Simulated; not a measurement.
input.yaml

```yaml
crystal:
  lattice:
    - [0.0, 2.6007557793, 2.6007557793]
    - [2.6007557793, 0.0, 2.6007557793]
    - [2.6007557793, 2.6007557793, 0.0]
  atoms:
    - { symbol: Cr, position: [0.125, 0.125, 0.125], spin: -2.181 }
    - { symbol: Cr, position: [0.875, 0.875, 0.875], spin: 2.181 }
hamiltonian:
  xc: revpbe
  pseudopotentials:
    kind: paw
    paw:
      Cr: "pseudopotentials/Cr.paw"
basis:
  ecutwfc: 420
  fft_grid_basis: typed
kpoints:
  mp_grid: { grid: [12, 12, 12], shift: [0, 0, 0] }
magnetization:
  spin_polarized: true
scf:
  occupations: { method: fermi_dirac, width: 0.05 }
  lower_state_search: "off"
output:
  stress: true
```

Terminal output

```
Engine: dft, aarch64-unknown-linux-gnu
Pseudopotentials: kind: paw
Pseudopotential: Cr, paw, valence charge 14, recommended cutoff 420 eV (normal) 
Functional definition: revPBE
  parameter kappa = 1.245
  parameter beta = 0.06672455060314922
  exchange = pbe_x(kappa = kappa, mu = beta*pi^2/3)
  correlation = pbe_c(beta = beta)
Crystal: 2 atoms, lattice volume = 35.183 Å³
Basis set: ecut = 420 eV, 701 PW (Γ)
Bands: 21, of which v1, the nominal top of the filled ones, is band 14 counted from 1 (13 counted from 0)
Symmetry: 24 space group operations
Space group: F-43m (ITA 216), of the structure as read, at distance tolerance 3.3e-5 Å
Magnetic group: BNS 227.130 (UNI 1632), of the structure as read, at distance tolerance 3.3e-5 Å
k-points: 72 of 1728 (time reversal used)
Non-local potential: Cr, projectors of the file, l = 0: 3, l = 1: 2, l = 2: 3, l = 3: 1
PAW form: soft (Blöchl's): semilocal exchange-correlation on the pseudo side does not see the compensation charge
PAW frozen core: Cr, regenerated for the run's functional, and the local potential with it (the file was generated under x = pbe(κ = 0.804, μ = 0.2195149727645171), c = pbe(β = 0.06672455060314922))
PAW one-centre angular grid: Cr, 590 points (default); XC on 64 Gauss nodes
Initial density: superposition of atomic densities (chi_scale 0.1, normalization cell)
Starting moments: Σ|m| = 4.362 μB on 2 of 2 sites
Starting magnetic order: antiferromagnet; an inversion exchanges its spin sublattices: spin-degenerate at every k-point
Initial wavefunctions: pseudopotential atomic-orbital guess
Functional: x = revpbe(κ = 1.245, μ = 0.2195149727645171), c = pbe(β = 0.06672455060314922)
SCF iter   1: F=—  HF=-6758.484546 eV  |F-HF|=—  |Δ(HF+E_count)|=         —  Δρ=6.48e-2 (↑6.48e-2 ↓6.48e-2)  dr2=3.24e0  dr2_m=4.75e-1  M=-0.000 μB ∫|m|=3.692 μB  β_m=0.30  ethr=3.10e-3  ⟨swp⟩=3.2  Hψ=11244  notcnv=0
spin=Collinear: Kerker preconditioning applied to the charge; magnetization (m = ρ↑ − ρ↓) channel mixes plain (no charge-response kernel on spin).
SCF iter   2: F=—  HF=-6757.983013 eV  |F-HF|=—  |Δ(HF+E_count)|=   5.02e-1  Δρ=2.72e-2 (↑2.72e-2 ↓2.72e-2)  dr2=5.80e-1  dr2_m=7.61e-2  M=-0.000 μB ∫|m|=4.048 μB  β_m=1.00  ethr=3.10e-3  ⟨swp⟩=2.5  Hψ=6203  notcnv=0  defer=220
SCF iter   3: F=—  HF=-6758.053449 eV  |F-HF|=—  |Δ(HF+E_count)|=   7.04e-2  Δρ=1.96e-2 (↑1.96e-2 ↓1.96e-2)  dr2=3.51e-2  dr2_m=1.00e-1  M=0.000 μB ∫|m|=4.522 μB  β_m=1.00  ethr=2.07e-3  ⟨swp⟩=2.0  Hψ=4383  notcnv=0  defer=220
SCF iter   4: F=—  HF=-6758.045739 eV  |F-HF|=—  |Δ(HF+E_count)|=   7.71e-3  Δρ=6.33e-3 (↑6.22e-3 ↓6.33e-3)  dr2=1.84e-3  dr2_m=1.19e-2  M=-0.000 μB ∫|m|=4.712 μB  β_m=1.00  ethr=1.25e-4  ⟨swp⟩=2.0  Hψ=6493  notcnv=0  defer=220
SCF iter   5: F=—  HF=-6758.061496 eV  |F-HF|=—  |Δ(HF+E_count)|=   1.58e-2  Δρ=5.41e-3 (↑5.41e-3 ↓5.28e-3)  dr2=3.06e-3  dr2_m=8.52e-3  M=0.000 μB ∫|m|=4.847 μB  β_m=0.30  ethr=6.56e-6  ⟨swp⟩=2.2  Hψ=5555  notcnv=0  defer=220
Mixer restart at iter 5: flushing history
spin-set hold released at iteration 5 (site moments contracting): the magnetisation degrees of freedom join the quasi-Newton model from the next iteration; the mixer history was flushed
SCF iter   6: F=—  HF=-6758.084262 eV  |F-HF|=—  |Δ(HF+E_count)|=   2.28e-2  Δρ=5.99e-3 (↑5.82e-3 ↓5.99e-3)  dr2=3.04e-3  dr2_m=1.05e-2  M=0.000 μB ∫|m|=4.901 μB  β_m=0.46  ethr=6.56e-6  ⟨swp⟩=2.0  Hψ=3400  notcnv=0  defer=220
SCF iter   7: F=—  HF=-6758.113796 eV  |F-HF|=—  |Δ(HF+E_count)|=   2.95e-2  Δρ=5.55e-3 (↑5.55e-3 ↓2.19e-3)  dr2=5.12e-3  dr2_m=4.64e-3  M=-0.001 μB ∫|m|=5.068 μB  β_m=0.67  ethr=6.56e-6  ⟨swp⟩=2.0  Hψ=5600  notcnv=0  defer=220
SCF iter   8: F=—  HF=-6758.122313 eV  |F-HF|=—  |Δ(HF+E_count)|=   8.52e-3  Δρ=9.47e-3 (↑5.26e-3 ↓9.47e-3)  dr2=8.34e-2  dr2_m=2.11e-3  M=0.003 μB ∫|m|=5.168 μB  β_m=0.49  ethr=6.56e-6  ⟨swp⟩=2.2  Hψ=5669  notcnv=0  defer=220  recentre
SCF iter   9: F=—  HF=-6758.116988 eV  |F-HF|=—  |Δ(HF+E_count)|=   5.33e-3  Δρ=2.18e-3 (↑2.18e-3 ↓1.14e-3)  dr2=4.54e-4  dr2_m=8.77e-4  M=-0.000 μB ∫|m|=5.182 μB  β_m=0.55  ethr=6.56e-6  ⟨swp⟩=2.0  Hψ=5312  notcnv=0  defer=220
SCF iter  10: F=—  HF=-6758.117395 eV  |F-HF|=—  |Δ(HF+E_count)|=   4.07e-4  Δρ=1.34e-4 (↑1.28e-4 ↓1.34e-4)  dr2=1.61e-5  dr2_m=2.45e-6  M=0.000 μB ∫|m|=5.223 μB  β_m=0.77  ethr=1.62e-6  ⟨swp⟩=2.1  Hψ=3984  notcnv=0  defer=220
SCF iter  11: F=—  HF=-6758.117396 eV  |F-HF|=—  |Δ(HF+E_count)|=   1.15e-6  Δρ=7.08e-5 (↑7.08e-5 ↓6.31e-5)  dr2=3.06e-6  dr2_m=5.34e-7  M=0.000 μB ∫|m|=5.226 μB  β_m=0.89  ethr=5.75e-8  ⟨swp⟩=2.0  Hψ=3792  notcnv=0  defer=224
SCF iter  12: F=—  HF=-6758.117398 eV  |F-HF|=—  |Δ(HF+E_count)|=   1.85e-6  Δρ=1.71e-5 (↑1.67e-5 ↓1.71e-5)  dr2=2.63e-7  dr2_m=1.83e-9  M=0.000 μB ∫|m|=5.228 μB  β_m=0.94  ethr=1.09e-8  ⟨swp⟩=2.0  Hψ=3676  notcnv=0  defer=224
iter 13 met the thresholds in force, and the SCF goes on: an eigenvalue changes by 0.76 meV, over its tolerance of 0.50 meV (output.eigenvalues, Limitations)
SCF iter  13: F=-6758.117398 eV  HF=-6758.117398 eV  |F-HF|=2.05e-8  |Δ(HF+E_count)|=   1.40e-8  Δρ=6.32e-6 (↑6.32e-6 ↓5.56e-6)  dr2=4.87e-8  dr2_m=2.44e-9  M=0.000 μB ∫|m|=5.228 μB  β_m=0.97  ethr=3.57e-10  ⟨swp⟩=3.4  Hψ=7721  notcnv=0
SCF iter  14: F=-6758.117398 eV  HF=-6758.117398 eV  |F-HF|=7.72e-10  |Δ(HF+E_count)|=   1.83e-9  Δρ=1.04e-6 (↑1.01e-6 ↓1.04e-6)  dr2=1.36e-9  dr2_m=5.74e-11  M=-0.000 μB ∫|m|=5.228 μB  ethr=1.74e-10  ⟨swp⟩=1.7  Hψ=7302  notcnv=0
SCF 1 converged in 14 iterations: F = -6758.117398 eV  dr2 = 1.36e-9
SCF converged after 14 iterations
an eigenvalue changed by more than its tolerance at an iteration that met the thresholds in force, so the SCF went on 1 time: the last check found none over its tolerance
Magnetization: -0.0000 μB (14.0000 up, 14.0000 down)
Absolute magnetization: 5.2280 μB (∫|ρ↑−ρ↓|, with the PAW one-centre terms)
Spin contamination: 2.0936 ħ² per cell (⟨S²⟩ above its minimum at these occupations)
Per-site moments (μB) at R_I (Å): [(-2.3148748562254045, 0.9290822367391104), (2.314875013415247, 0.9290822367391104)]
Free energy (F): -6758.117398 eV
Harris-Foulkes:  -6758.117398 eV  (|F-HF|=7.72e-10)
Internal energy: -6758.108317 eV  (E = F + TS)
E sigma→0 (E₀):  -6758.112858 eV
Entropy (-TS):   -0.009081 eV (-4.541 meV/atom)
Fermi energy:    11.478026 eV
--- Per-component energies (eV) ---
  E_band       = -481.522423
  E_kinetic    = 691.197853
  E_local      = -3532.085389  (includes V_loc(G=0)·N_el)
  E_nonlocal   = 171.969355
  E_hartree    = 1519.640730
  E_xc         = -276.351394
  E_vxc        = -351.676362  (∫ρ·V_xc dr)
  E_paw        = -2409.540678  (= ΣΔE_a)
  E_vpaw       = -500.211164  (= ΣTr[D̂ρ^β])
  E_aug_tail   = 0.000671  (compensation charges beyond the density's cutoff)
  E_ewald      = -2922.866617
  E_core_change = -0.072849  (= ΣΔE_core)
  E_smearing   = -0.009081  (= −TS)
  E_closure    = -0.000000  (closes the sum)
  Σ components = -6758.117398   (vs F -6758.117398, Δ=0.00e0)
--- Stress (GPa, compression-positive) ---
        8.252843      -0.000000       0.000000
       -0.000000       8.252843      -0.000000
        0.000000      -0.000000       8.252843
  P = ⅓ Tr σ = 8.2528 GPa (82.528 kbar)
```

The revPBE equation of state behind this (2 atoms in its input) took 7 s (wall time) on 2 threads of Arm Neoverse V2. The host was shared, and the program was a development build.
